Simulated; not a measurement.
# Structure optimisation: palladium, bcc

The calculation used DFT, LDA (PW92), plane waves (420 eV) with PAW, scalar-relativistic. (PAW data from PBE, frozen cores regenerated.)

k-point mesh 14×14×14, Fermi-Dirac smearing 0.1 eV, no spin polarisation. Cell and atoms relax.

Starting structure:

```
Pd
1.0
    -1.54367    1.54367    1.54367
     1.54367   -1.54367    1.54367
     1.54367    1.54367   -1.54367
Pd
1
Direct
  0.00000 0.00000 0.00000
```

What cell does the relaxation end in?

Im-3m with a = 3.057 Å; 14.28 Å³ per atom against 14.71 at the start (-2.9 %).

How much energy does the relaxation gain?

8.4 meV per atom.

Run time: the run behind this needed 2.2 s of wall time on 2 threads of Arm Neoverse V2. The host was shared with other jobs. The program was a development build.
